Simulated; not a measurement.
Computed with DFT PBE, scalar-relativistic, plane waves, PAW. Settings: cutoff 420 eV, Γ-centred meshes spaced at most about 0.3 Å⁻¹, and about 0.25 Å⁻¹ or finer for metals (2π included), Gaussian smearing. No spin polarisation in the final relaxations.

These are static total energies at zero pressure.

Compare these two cells of AlIn5Sb6, each relaxed at this level.

A.

```cif
data_structure
_symmetry_space_group_name_H-M 'P-4m2'
_symmetry_Int_Tables_number 115
_cell_length_a 4.6399
_cell_length_b 4.6399
_cell_length_c 19.7088
_cell_angle_alpha 90.000
_cell_angle_beta 90.000
_cell_angle_gamma 90.000
_cell_volume 424.30
loop_
_atom_site_label
_atom_site_type_symbol
_atom_site_symmetry_multiplicity
_atom_site_Wyckoff_symbol
_atom_site_fract_x
_atom_site_fract_y
_atom_site_fract_z
_atom_site_occupancy
Al1 Al 1 a 0.00000 0.00000 0.00000 1
In1 In 2 e 0.00000 0.00000 0.67019 1
In2 In 2 f 0.50000 0.50000 0.84021 1
In3 In 1 c 0.50000 0.50000 0.50000 1
Sb1 Sb 2 g 0.50000 0.00000 0.92591 1
Sb2 Sb 2 g 0.50000 0.00000 0.24476 1
Sb3 Sb 2 g 0.00000 0.50000 0.41490 1
```

B.

```cif
data_structure
_symmetry_space_group_name_H-M 'P3m1'
_symmetry_Int_Tables_number 156
_cell_length_a 4.6418
_cell_length_b 4.6418
_cell_length_c 22.7602
_cell_angle_alpha 90.000
_cell_angle_beta 90.000
_cell_angle_gamma 120.000
_cell_volume 424.69
loop_
_atom_site_label
_atom_site_type_symbol
_atom_site_symmetry_multiplicity
_atom_site_Wyckoff_symbol
_atom_site_fract_x
_atom_site_fract_y
_atom_site_fract_z
_atom_site_occupancy
Al1 Al 1 b 0.33333 0.66667 0.33326 1
In1 In 1 a 0.00000 0.00000 0.00270 1
In2 In 1 b 0.33333 0.66667 0.83341 1
In3 In 1 c 0.66667 0.33333 0.66411 1
In4 In 1 a 0.00000 0.00000 0.49501 1
In5 In 1 c 0.66667 0.33333 0.17207 1
Sb1 Sb 1 b 0.33333 0.66667 0.95942 1
Sb2 Sb 1 c 0.66667 0.33333 0.79011 1
Sb3 Sb 1 a 0.00000 0.00000 0.62089 1
Sb4 Sb 1 b 0.33333 0.66667 0.45169 1
Sb5 Sb 1 c 0.66667 0.33333 0.29865 1
Sb6 Sb 1 a 0.00000 0.00000 0.12868 1
```

Question: Which arrangement of the elements on these sites is preferred, and by what margin?

Answer: They are level within the accuracy (3 meV/atom apart, with A the lower in these runs). The two share one framework of sites and differ in which element sits where. A has Al and In ordered on zinc blende sites, space group P-4m2 (No. 115), 35.4 Å³/atom and no gap on its mesh; B has Al and In ordered on zinc blende sites, space group P3m1 (No. 156), 35.4 Å³/atom and no gap. Counting Sb atoms around Al and In (those within 1.25 times the shortest such distance or 1.15 times the sum of covalent radii, 1.27 where that leaves under three), A and B both have Al 4, In 4. Both come from invented guesses.

These runs have no spin–orbit coupling, which can matter for Sb. The zero gap of P-4m2, P3m1 may come from the functional, which often closes small gaps. Cells relaxed within their symmetry can be saddle points.

Run times: of two of the runs behind this (PBE cell relaxation; inputs of 12 atoms), the shorter took 18 min of wall time and the longer 19 min, on one thread of Intel Xeon at 2.5 GHz (Skylake/Cascade Lake). Launch command: `dft run input.yaml --threads 1 --pin off --max-ram 2560MiB --backend cpu --events-out ev --progress --plain --runs-dir out`. The hosts were shared, and the program was a development build.
